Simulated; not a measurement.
Method: DFT PBE, scalar-relativistic, plane waves, PAW. All cells share a 420 eV cutoff and Γ-centred k meshes spaced at most about 0.3 Å⁻¹ (2π included). No spin polarisation.

All energies are static (0 K, no zero-point motion).

Two relaxed structures of AlGa2Sb3:

A.

```yaml
crystal:
  lattice:
    - [4.39740, 0.00000, 0.00000]
    - [-2.19870, 3.80826, 0.00000]
    - [0.00000, 0.00000, 10.76708]
  atoms:
    - { symbol: Al, position: [0.33333, 0.66667, 0.41633] }
    - { symbol: Ga, position: [0.00000, 0.00000, 0.75043] }
    - { symbol: Ga, position: [0.66667, 0.33333, 0.08298] }
    - { symbol: Sb, position: [0.00000, 0.00000, 0.99999] }
    - { symbol: Sb, position: [0.33333, 0.66667, 0.66695] }
    - { symbol: Sb, position: [0.66667, 0.33333, 0.33333] }
```

B.

```yaml
crystal:
  lattice:
    - [-2.19870, 2.19870, 9.32384]
    - [2.19870, -2.19870, 9.32384]
    - [2.19870, 2.19870, -9.32384]
  atoms:
    - { symbol: Al, position: [0.75000, 0.25000, 0.50000] }
    - { symbol: Ga, position: [0.41689, 0.91689, 0.50000] }
    - { symbol: Ga, position: [0.08311, 0.58311, 0.50000] }
    - { symbol: Sb, position: [0.00000, 0.00000, 0.00000] }
    - { symbol: Sb, position: [0.66657, 0.66657, 0.00000] }
    - { symbol: Sb, position: [0.33343, 0.33343, 0.00000] }
```

Problem. Which arrangement of the elements on these sites is preferred, and by what margin?

Solution. They are level within the accuracy (under 1 meV/atom apart). The two share one framework of sites and differ in which element sits where. A has Al and Ga ordered on zinc blende sites, space group P3m1 (No. 156), 30.1 Å³/atom and a gap of 0.06 eV on its mesh; B has Al and Ga ordered on zinc blende sites, space group I-4m2 (No. 119), 30.0 Å³/atom and a gap of 0.16 eV. Counting Sb atoms around Al and Ga (those within 1.25 times the shortest such distance or 1.15 times the sum of covalent radii, 1.27 where that leaves under three), A and B both have Al 4, Ga 4. Both come from invented guesses. Shaken at random and relaxed again, A came back. Checks on A: no imaginary mode on a 2×2×1 q mesh.

Spin–orbit coupling, which can matter for Sb, is left out. Kohn–Sham gaps at this level usually fall short of measured ones. The missing spin–orbit coupling can work the other way here. Cells without such a test can be saddle points.
